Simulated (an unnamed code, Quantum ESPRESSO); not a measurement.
# graphene, 2 layers, AB stacking in a field-effect set-up, part 3 of 7

How rigid are the bands of graphene, 2 layers, AB stacking under field-effect doping?

Quantum ESPRESSO 7.5; plane-wave DFT, PBE, GBRV ultrasoft pseudopotentials; geometry by the unnamed code with PAW datasets.

So far. Step 3 (Ground state: neutral sheet, no gate): By band count these two levels touch or overlap: there is no gap, and they are no band edges. Step 3 (Ground state: neutral sheet, no gate): The run needed 21 iterations to bring the estimated error under 1e-07 Ry.

## 6. Band structure: neutral sheet, no gate

The density is frozen and the levels are solved along a path.

g0.bands.in

```
&control
  prefix = 'g0.bands'
  outdir = './out'
  pseudo_dir = './pseudo'
  calculation = 'bands'
  tefield = .true.
  dipfield = .true.
/
&system
  ibrav = 0
  nat = 4
  ntyp = 1
  ecutwfc = 40
  ecutrho = 200
  occupations = 'smearing'
  smearing = 'fd'
  degauss = 0.004
  edir = 3
  emaxpos = 0.217249
  eopreg = 0.01
  eamp = 0.0
  nbnd = 14
/
&electrons
  conv_thr = 1e-07
  mixing_beta = 0.4
  electron_maxstep = 120
  mixing_mode = 'local-TF'
/
ATOMIC_SPECIES
  C   12.0110  c_pbe_v1.2.uspp.F.UPF
CELL_PARAMETERS angstrom
  2.46561854685668 0.00000000000000 -0.00000000000000
  -1.23280927342834 2.13528829761996 -0.00000000000000
  -0.00000000000000 -0.00000000000000 25.30000000000000
ATOMIC_POSITIONS crystal
  C   0.666666666667 0.333333333333 0.433013236617
  C   0.333333333333 0.666666666667 0.432981891891
  C   -0.000000000000 -0.000000000000 0.567018107641
  C   0.666666666667 0.333333333333 0.566986763850
K_POINTS crystal_b
4
  0.0000000000 0.0000000000 0.0000000000 14
  0.5000000000 0.0000000000 0.0000000000 14
  0.3333333333 0.3333333333 0.0000000000 14
  0.0000000000 0.0000000000 0.0000000000 1
```

Run with:

```console
> cp -r out/g0.save out/g0.bands.save
> cp out/g0.xml out/g0.bands.xml
> OMP_NUM_THREADS=1 mpirun -n 4 pw.x -nk 4 -in g0.bands.in > g0.bands.out
```

What it wrote:

```text
[banner, memory and clock lines left out]
Program PWSCF v.7.5 starts

          URL

     Presently no symmetry can be used with electric field

     Atomic positions and unit cell read from directory:
     ./out/g0.bands.save/

     G-vector sticks info

     bravais-lattice index     =            0
     lattice parameter (alat)  =       4.6593  a.u.
     unit-cell volume          =     898.8755 (a.u.)^3
     number of atoms/cell      =            4
     number of atomic types    =            1
     number of electrons       =        16.00
     number of Kohn-Sham states=           14
     kinetic-energy cutoff     =      40.0000  Ry
     charge density cutoff     =     200.0000  Ry
     Exchange-correlation= SLA  PW   PBE  PBE
                           (   1   4   3   4   0   0   0)

     celldm(1)=   4.659344  celldm(2)=   0.000000  celldm(3)=   0.000000
     celldm(4)=   0.000000  celldm(5)=   0.000000  celldm(6)=   0.000000

     crystal axes: (cart. coord. in units of alat)
               a(1) = (   1.000000   0.000000  -0.000000 )
               a(2) = (  -0.500000   0.866025  -0.000000 )
               a(3) = (  -0.000000  -0.000000  10.261117 )

     reciprocal axes: (cart. coord. in units 2 pi/alat)
               b(1) = (  1.000000  0.577350  0.000000 )
               b(2) = (  0.000000  1.154701  0.000000 )
               b(3) = (  0.000000  0.000000  0.097455 )

     PseudoPot. # 1 for C  read from file:
     ./pseudo/c_pbe_v1.2.uspp.F.UPF
     Pseudo is Ultrasoft + core correction, Zval =  4.0
     Generated by new atomic code, or converted to UPF format
     Using radial grid of  721 points,  4 beta functions with:
                l(1) =   0
                l(2) =   0
                l(3) =   1
                l(4) =   1
     Q(r) pseudized with  8 coefficients,  rinner =    1.100   1.100   1.100

     atomic species   valence    mass     pseudopotential
     C                 4.00    12.01100     C ( 1.00)

     No symmetry found

   Cartesian axes

     site n.     atom                  positions (alat units)
         1        C      tau(   1) = (   0.5000000   0.2886751   4.4431994  )
         2        C      tau(   2) = (  -0.0000000   0.5773503   4.4428778  )
         3        C      tau(   3) = (   0.0000000  -0.0000000   5.8182391  )
         4        C      tau(   4) = (   0.5000000   0.2886751   5.8179174  )

     number of k points=    43  Fermi-Dirac smearing, width (Ry)=  0.0040
                       cart. coord. in units 2pi/alat
        k(    1) = (   0.0000000   0.0000000   0.0000000), wk =   0.0465116
        k(    2) = (   0.0357143   0.0206197   0.0000000), wk =   0.0465116
        k(    3) = (   0.0714286   0.0412393   0.0000000), wk =   0.0465116
        k(    4) = (   0.1071429   0.0618590   0.0000000), wk =   0.0465116
        k(    5) = (   0.1428571   0.0824786   0.0000000), wk =   0.0465116
        k(    6) = (   0.1785714   0.1030983   0.0000000), wk =   0.0465116
        k(    7) = (   0.2142857   0.1237179   0.0000000), wk =   0.0465116
        k(    8) = (   0.2500000   0.1443376   0.0000000), wk =   0.0465116
        k(    9) = (   0.2857143   0.1649572   0.0000000), wk =   0.0465116
        k(   10) = (   0.3214286   0.1855769   0.0000000), wk =   0.0465116
        k(   11) = (   0.3571429   0.2061965   0.0000000), wk =   0.0465116
        k(   12) = (   0.3928571   0.2268162   0.0000000), wk =   0.0465116
        k(   13) = (   0.4285714   0.2474358   0.0000000), wk =   0.0465116
        k(   14) = (   0.4642857   0.2680555   0.0000000), wk =   0.0465116
        k(   15) = (   0.5000000   0.2886751   0.0000000), wk =   0.0465116
        k(   16) = (   0.4880952   0.3092948   0.0000000), wk =   0.0465116
        k(   17) = (   0.4761905   0.3299144   0.0000000), wk =   0.0465116
        k(   18) = (   0.4642857   0.3505341   0.0000000), wk =   0.0465116
        k(   19) = (   0.4523810   0.3711537   0.0000000), wk =   0.0465116
        k(   20) = (   0.4404762   0.3917734   0.0000000), wk =   0.0465116
        k(   21) = (   0.4285714   0.4123930   0.0000000), wk =   0.0465116
        k(   22) = (   0.4166667   0.4330127   0.0000000), wk =   0.0465116
        k(   23) = (   0.4047619   0.4536324   0.0000000), wk =   0.0465116
        k(   24) = (   0.3928571   0.4742520   0.0000000), wk =   0.0465116
        k(   25) = (   0.3809524   0.4948717   0.0000000), wk =   0.0465116
        k(   26) = (   0.3690476   0.5154913   0.0000000), wk =   0.0465116
        k(   27) = (   0.3571429   0.5361110   0.0000000), wk =   0.0465116
        k(   28) = (   0.3452381   0.5567306   0.0000000), wk =   0.0465116
        k(   29) = (   0.3333333   0.5773503   0.0000000), wk =   0.0465116
        k(   30) = (   0.3095238   0.5361110   0.0000000), wk =   0.0465116
        k(   31) = (   0.2857143   0.4948717   0.0000000), wk =   0.0465116
        k(   32) = (   0.2619048   0.4536324   0.0000000), wk =   0.0465116
        k(   33) = (   0.2380952   0.4123930   0.0000000), wk =   0.0465116
        k(   34) = (   0.2142857   0.3711537   0.0000000), wk =   0.0465116
        k(   35) = (   0.1904762   0.3299144   0.0000000), wk =   0.0465116
        k(   36) = (   0.1666667   0.2886751   0.0000000), wk =   0.0465116
        k(   37) = (   0.1428571   0.2474358   0.0000000), wk =   0.0465116
        k(   38) = (   0.1190476   0.2061965   0.0000000), wk =   0.0465116
        k(   39) = (   0.0952381   0.1649572   0.0000000), wk =   0.0465116
        k(   40) = (   0.0714286   0.1237179   0.0000000), wk =   0.0465116
        k(   41) = (   0.0476190   0.0824786   0.0000000), wk =   0.0465116
        k(   42) = (   0.0238095   0.0412393   0.0000000), wk =   0.0465116
        k(   43) = (   0.0000000   0.0000000   0.0000000), wk =   0.0465116

     Dense  grid:    43031 G-vectors     FFT dimensions: (  24,  24, 216)

     Smooth grid:    30829 G-vectors     FFT dimensions: (  20,  20, 200)

     The potential is recalculated from file :
     ./out/g0.bands.save/charge-density

     negative rho (up, down):  1.842E-04 0.000E+00

     Adding external electric field

     Computed dipole along edir(3) :
        Dipole                0.0005 Ry au,          0.0013 Debye
        Dipole field          0.0000 Ry au,

        Potential amp.       -0.0007 Ry
        Total length         47.3320 bohr

     Starting wfcs are   16 randomized atomic wfcs

     Band Structure Calculation
     Davidson diagonalization with overlap
     c_bands:  1 eigenvalues not converged

     ethr =  6.25E-10,  avg # of iterations = 54.8

     End of band structure calculation

          k = 0.0000 0.0000 0.0000 (  3889 PWs)   bands (ev):

[...]
k = 0.0714 0.0412 0.0000 (  3862 PWs)   bands (ev):

   -20.7234 -20.5854  -9.1968  -8.2789  -4.8047  -4.7894  -4.5733  -4.5596
     2.2829   2.6119   2.9920   3.6036   4.0452   5.2574

          k = 0.1071 0.0619 0.0000 (  3858 PWs)   bands (ev):

   -20.5724 -20.4357  -9.0150  -8.1027  -5.3647  -5.3446  -4.8573  -4.8413
     2.4863   2.8179   3.2013   3.8116   4.2500   5.4634

          k = 0.1429 0.0825 0.0000 (  3858 PWs)   bands (ev):

   -20.3615 -20.2266  -8.7617  -7.8575  -6.0773  -6.0513  -5.2039  -5.1857
     2.7709   3.1061   3.4943   4.1026   4.5366   5.7513

          k = 0.1786 0.1031 0.0000 (  3852 PWs)   bands (ev):

   -20.0910 -19.9584  -8.4379  -7.5447  -6.8977  -6.8652  -5.5819  -5.5620
     3.1365   3.4759   3.8710   4.4765   4.9045   6.1192

          k = 0.2143 0.1237 0.0000 (  3854 PWs)   bands (ev):

   -19.7616 -19.6319  -8.0459  -7.7883  -7.7493  -7.1665  -5.9658  -5.9443
     3.5827   3.9262   4.3313   4.9323   5.3520   6.5415

          k = 0.2500 0.1443 0.0000 (  3834 PWs)   bands (ev):

   -19.3742 -19.2477  -8.7194  -8.6735  -7.5878  -6.7268  -6.3357  -6.3129
     4.1084   4.4515   4.8751   5.4570   5.8250   5.8683

          k = 0.2857 0.1650 0.0000 (  3834 PWs)   bands (ev):

   -18.9298 -18.8070  -9.6678  -9.6151  -7.0684  -6.6770  -6.6532  -6.2307
     4.6897   4.7460   5.0825   5.1932   5.5024   6.1006

          k = 0.3214 0.1856 0.0000 (  3818 PWs)   bands (ev):

   -18.4299 -18.3113 -10.6156 -10.5562  -6.9792  -6.9547  -6.4937  -5.6866
     3.7516   4.1649   5.3940   5.7871   6.2073   6.4209

          k = 0.3571 0.2062 0.0000 (  3832 PWs)   bands (ev):

   -17.8768 -17.7630 -11.5486 -11.4828  -7.2347  -7.2097  -5.8745  -5.1094
     2.7574   3.2111   6.1045   6.2842   6.4836   6.5916

          k = 0.3929 0.2268 0.0000 (  3860 PWs)   bands (ev):

   -17.2746 -17.1662 -12.4539 -12.3820  -7.4384  -7.4129  -5.2302  -4.5264
     1.8242   2.3007   6.1674   6.3302   7.0375   7.4240

          k = 0.4286 0.2474 0.0000 (  3860 PWs)   bands (ev):

   -16.6322 -16.5305 -13.3152 -13.2391  -7.5862  -7.5604  -4.5992  -3.9927
     1.0204   1.4844   6.0945   6.2709   7.9342   8.3486

          k = 0.4643 0.2681 0.0000 (  3852 PWs)   bands (ev):

   -15.9815 -15.8923 -14.0922 -14.0181  -7.6759  -7.6497  -4.0667  -3.6124
     0.4580   0.8548   6.0478   6.2298   8.9077   9.3437

          k = 0.5000 0.2887 0.0000 (  3840 PWs)   bands (ev):

   -15.5622 -15.5099 -14.5208 -14.4809  -7.7059  -7.6796  -3.8258  -3.4897
     0.2611   0.5941   6.0319   6.2156   9.8947   9.9812

          k = 0.4881 0.3093 0.0000 (  3836 PWs)   bands (ev):

   -15.5535 -15.5013 -14.5122 -14.4724  -7.7514  -7.7246  -3.8135  -3.4775
     0.2597   0.5895   6.0926   6.2771   9.9056   9.9927

          k = 0.4762 0.3299 0.0000 (  3824 PWs)   bands (ev):

   -15.5277 -15.4755 -14.4865 -14.4470  -7.8852  -7.8568  -3.7767  -3.4410
     0.2552   0.5752   6.2717   6.4586   9.9383  10.0273

          k = 0.4643 0.3505 0.0000 (  3840 PWs)   bands (ev):

   -15.4846 -15.4326 -14.4441 -14.4049  -8.0996  -8.0690  -3.7154  -3.3803
     0.2461   0.5497   6.5607   6.7522   9.9921  10.0845

          k = 0.4524 0.3712 0.0000 (  3828 PWs)   bands (ev):

   -15.4242 -15.3726 -14.3852 -14.3465  -8.3840  -8.3503  -3.6297  -3.2953
     0.2306   0.5107   6.9472   7.1464  10.0658  10.1635

          k = 0.4405 0.3918 0.0000 (  3830 PWs)   bands (ev):

   -15.3466 -15.2954 -14.3106 -14.2728  -8.7253  -8.6883  -3.5196  -3.1863
     0.2058   0.4549   7.4157   7.6270  10.1559  10.2622

          k = 0.4286 0.4124 0.0000 (  3804 PWs)   bands (ev):

   -15.2519 -15.2011 -14.2215 -14.1847  -9.1104  -9.0699  -3.3853  -3.0532
     0.1680   0.3783   7.9491   8.1788  10.2441  10.3725

          k = 0.4167 0.4330 0.0000 (  3810 PWs)   bands (ev):

   -15.1399 -15.0897 -14.1195 -14.0842  -9.5265  -9.4827  -3.2271  -2.8965
     0.1130   0.2762   8.5271   8.7836  10.2208  10.4017

          k = 0.4048 0.4536 0.0000 (  3808 PWs)   bands (ev):

   -15.0109 -14.9613 -14.0075 -13.9743  -9.9609  -9.9143  -3.0450  -2.7162
     0.0361   0.1442   9.1193   9.4104  10.0933  10.2578

          k = 0.3929 0.4743 0.0000 (  3800 PWs)   bands (ev):

   -14.8647 -14.8159 -13.8902 -13.8601 -10.4005 -10.3520  -2.8392  -2.5125
    -0.0673  -0.0217   9.6017   9.8347  10.0451  10.2933

          k = 0.3810 0.4949 0.0000 (  3794 PWs)   bands (ev):

   -14.7016 -14.6535 -13.7758 -13.7506 -10.8293 -10.7808  -2.6104  -2.2863
    -0.2256  -0.2005   9.6098   9.7257  10.4406  10.8450

          k = 0.3690 0.5155 0.0000 (  3804 PWs)   bands (ev):

   -14.5214 -14.4743 -13.6799 -13.6627 -11.2251 -11.1800  -2.3594  -2.0383
    -0.4666  -0.3683   9.4829   9.5601  10.8773  11.1561

          k = 0.3571 0.5361 0.0000 (  3796 PWs)   bands (ev):

   -14.3245 -14.2782 -13.6323 -13.6251 -11.5530 -11.5173  -2.0878  -1.7705
    -0.7442  -0.5693   9.3792   9.4276  11.1150  11.3886

          k = 0.3452 0.5567 0.0000 (  3798 PWs)   bands (ev):

   -14.1111 -14.0658 -13.6895 -13.6682 -11.7657 -11.7459  -1.8032  -1.4918
    -1.0487  -0.7957   9.3194   9.3428  11.2521  11.5484

          k = 0.3333 0.5774 0.0000 (  3801 PWs)   bands (ev):

   -13.9016 -13.8592 -13.8521 -13.8142 -11.8330 -11.8258  -1.5951  -1.2901
    -1.2836  -0.9614   9.3051   9.3101  11.3137  11.6712

          k = 0.3095 0.5361 0.0000 (  3799 PWs)   bands (ev):

   -14.5388 -14.4644 -13.3681 -13.3262 -11.6232 -11.6012  -2.2300  -1.7836
    -0.7234  -0.4118   9.3550   9.4077  10.7827  11.5316

          k = 0.2857 0.4949 0.0000 (  3791 PWs)   bands (ev):

   -15.3410 -15.2523 -12.7926 -12.7531 -11.1546 -11.1276  -3.0652  -2.5079
     0.0608   0.3615   9.3454   9.5819   9.7136  10.8589

          k = 0.2619 0.4536 0.0000 (  3825 PWs)   bands (ev):

   -16.1524 -16.0543 -12.1539 -12.1170 -10.5645 -10.5372  -3.9259  -3.2815
     0.9278   1.2172   8.5698   8.7673   9.5213   9.7122

          k = 0.2381 0.4124 0.0000 (  3847 PWs)   bands (ev):

   -16.9276 -16.8221 -11.4550 -11.4207  -9.9016  -9.8756  -4.7737  -4.0617
     1.8657   2.1424   7.4864   7.8114   8.4004   8.9304

          k = 0.2143 0.3712 0.0000 (  3855 PWs)   bands (ev):

   -17.6482 -17.5363 -10.6998 -10.6682  -9.1904  -9.1663  -5.5827  -4.8180
     2.8633   3.1253   6.4848   6.8379   7.3439   7.9066

          k = 0.1905 0.3299 0.0000 (  3857 PWs)   bands (ev):

   -18.3045 -18.1871  -9.8941  -9.8653  -8.4497  -8.4279  -6.3347  -5.5289
     3.9059   4.1511   5.5782   5.9352   6.3963   6.9763

          k = 0.1667 0.2887 0.0000 (  3853 PWs)   bands (ev):

   -18.8911 -18.7687  -9.0465  -9.0205  -7.6988  -7.6793  -7.0171  -6.1791
     4.7707   4.9763   5.1225   5.2043   5.5596   6.1504

          k = 0.1429 0.2474 0.0000 (  3851 PWs)   bands (ev):

   -19.4042 -19.2775  -8.1700  -8.1467  -7.6209  -6.9595  -6.9422  -6.7577
     4.0708   4.4194   4.8340   5.4320   5.8461   6.0443

          k = 0.1190 0.2062 0.0000 (  3855 PWs)   bands (ev):

   -19.8414 -19.7110  -8.1399  -7.2837  -7.2681  -7.2520  -6.2569  -6.2416
     3.4758   3.8186   4.2200   4.8232   5.2470   6.4651

          k = 0.0952 0.1650 0.0000 (  3869 PWs)   bands (ev):

   -20.2011 -20.0676  -8.5694  -7.6716  -6.4170  -6.3993  -5.6200  -5.6064
     2.9880   3.3256   3.7176   4.3245   4.7556   5.9716

          k = 0.0714 0.1237 0.0000 (  3857 PWs)   bands (ev):

   -20.4819 -20.3460  -8.9062  -7.9974  -5.6149  -5.5998  -5.0798  -5.0674
     2.6084   2.9415   3.3269   3.9364   4.3731   5.5871

          k = 0.0476 0.0825 0.0000 (  3857 PWs)   bands (ev):

   -20.6831 -20.5455  -9.1483  -8.2318  -4.9423  -4.9294  -4.6667  -4.6552
     2.3372   2.6668   3.0478   3.6590   4.0998   5.3124

          k = 0.0238 0.0412 0.0000 (  3871 PWs)   bands (ev):

   -20.8040 -20.6653  -9.2940  -8.3732  -4.4834  -4.4720  -4.4071  -4.3960
     2.1744   2.5019   2.8804   3.4926   3.9359   5.1475

          k = 0.0000 0.0000 0.0000 (  3889 PWs)   bands (ev):

   -20.8443 -20.7053  -9.3427  -8.4204  -4.3186  -4.3186  -4.3076  -4.3076
     2.1202   2.4469   2.8246   3.4371   3.8813   5.0925

     XML data file, pseudopotentials, collected wavefunctions

```

This step gave:

```
valence top, on the run's zero       : -1.290 eV
conduction bottom, on the run's zero : -1.284 eV
gap by band count                    : 0.006447 eV
```

Band numbers count within the set of bands kept for display. Electronic bands along the path, in eV, zero at the Fermi level; # counts the bands kept:

| point | #3 | #4 | #5 | #6 | #7 | #8 | #9 | #10 |
| --- | --- | --- | --- | --- | --- | --- | --- | --- |
| Γ | -3.03 | -3.03 | -3.01 | -3.01 | 3.41 | 3.74 | 4.12 | 4.73 |
| halfway | -6.30 | -5.43 | -5.04 | -5.02 | 5.40 | 5.74 | 6.17 | 6.75 |
| M | -6.41 | -6.39 | -2.53 | -2.20 | 1.55 | 1.89 | 7.32 | 7.51 |
| halfway | -8.23 | -8.19 | -1.93 | -1.60 | 1.41 | 1.57 | 9.82 | 10.08 |
| K | -10.54 | -10.53 | -0.30 | 0.00 | 0.01 | 0.33 | 10.60 | 10.60 |
| halfway | -6.41 | -6.39 | -5.72 | -4.89 | 6.06 | 6.27 | 6.42 | 6.50 |
| Γ | -3.03 | -3.03 | -3.01 | -3.01 | 3.41 | 3.74 | 4.12 | 4.73 |

By band count these two levels touch or overlap: there is no gap, and they are no band edges.

(Continued in part 4 of 7.)

[Logs are printed without paths, hosts, clocks, repeated set-up lines and the standing remarks that a program may print on its own settings, such as how far it seeks lower states.]

[Hosts, paths, dates, database ids (printed as entryN), source tags and the programs' standing remarks are cut or masked in the printed files.]

[Maps of the electrostatic potential energy from the unnamed code leave out the sawtooth potential of an applied field or a dipole correction, so their vacuum need not be flat; planar profiles and work functions include it.]
